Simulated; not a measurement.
The cell is a free-standing Janus 2H monolayer of BiTeI; cell and atoms were relaxed with r2SCAN. In-plane lattice: a = 4.277 Å, b = 4.277 Å, γ = 120.0°; thickness between the outer nuclei 4.04 Å. Around Bi lie 3 Te at 3.06 Å and 3 I at 3.33 Å; around Te lie 3 Bi at 3.06 Å; around I lie 3 Bi at 3.33 Å.

5 runs of a plane-wave code on this cell differ in the functional (and in the settings that go with it). Levels are in eV from each run's valence top; v1 is the last filled band, c1 the first empty one.

Run A, mean stress +0.4 N/m (compression positive):

| point | v2 | v1 | c1 | c2 |
| --- | --- | --- | --- | --- |
| Γ | 0.00 | 0.00 | 2.20 | 2.21 |
| M | -0.56 | -0.56 | 1.79 | 2.64 |
| K | -0.69 | -0.42 | 1.65 | 3.50 |

Run B, mean stress -1.7 N/m (compression positive):

| point | v2 | v1 | c1 | c2 |
| --- | --- | --- | --- | --- |
| Γ | 0.00 | 0.00 | 2.07 | 2.14 |
| M | -0.57 | -0.56 | 1.70 | 2.54 |
| K | -0.73 | -0.43 | 1.57 | 3.41 |

Run C, mean stress +2.1 N/m (compression positive):

| point | v2 | v1 | c1 | c2 |
| --- | --- | --- | --- | --- |
| Γ | -0.35 | -0.35 | 7.27 | 7.27 |
| M | -1.20 | -1.20 | 6.76 | 7.91 |
| K | -1.04 | -1.00 | 6.57 | 9.11 |

Run D, mean stress 0.0 N/m (compression positive):

| point | v2 | v1 | c1 | c2 |
| --- | --- | --- | --- | --- |
| Γ | -0.02 | -0.02 | 2.39 | 2.39 |
| M | -0.60 | -0.59 | 2.04 | 2.93 |
| K | -0.67 | -0.46 | 1.86 | 3.79 |

Run E, mean stress -0.2 N/m (compression positive):

| point | v2 | v1 | c1 | c2 |
| --- | --- | --- | --- | --- |
| Γ | -0.05 | -0.05 | 2.81 | 2.81 |
| M | -0.66 | -0.65 | 2.45 | 3.37 |
| K | -0.72 | -0.52 | 2.27 | 4.27 |

Q: Match the runs to LDA, PBE, r2SCAN, r2SCANh, Hartree-Fock.

A: A is PBE, B is LDA, C is Hartree-Fock, D is r2SCAN, E is r2SCANh. In order of the gap: LDA 1.57, PBE 1.65, r2SCAN 1.86, r2SCANh 2.27, Hartree-Fock 6.57 eV.

The cell comes from a prototype generator: it can be a known phase or a hypothetical one. Spin polarisation is off.

Spin-orbit coupling is left out; in compounds of Pb, Bi, Tl or Hg it can lower a gap by up to about 1 eV, split its edges or invert the bands.

The stress of a hybrid is loosely converged in these runs.

The meshes of the hybrids are coarse, so their gaps aren't converged to the digits shown.

Time and hardware: 7 timed runs behind this (inputs of 3 atoms) needed 6.8 s to 7.4 min of wall time each (median 28 s), on 4 threads of Intel Xeon Platinum 8488C (Sapphire Rapids). Of these: LDA single point, 6.8 s; PBE band structure, 8.9 s; r2SCAN single point, 14 s; r2SCAN relaxation, 28 s; PBE relaxation, 45 s; r2SCANh single point, 7.4 min. Launch command: `dft run input.yaml --threads 4 --pin off --max-ram 5529MiB --backend cpu --events-out ev --progress --plain --runs-dir out`. Each time covers all that its run computed. The hosts were shared, and the program was a development build.
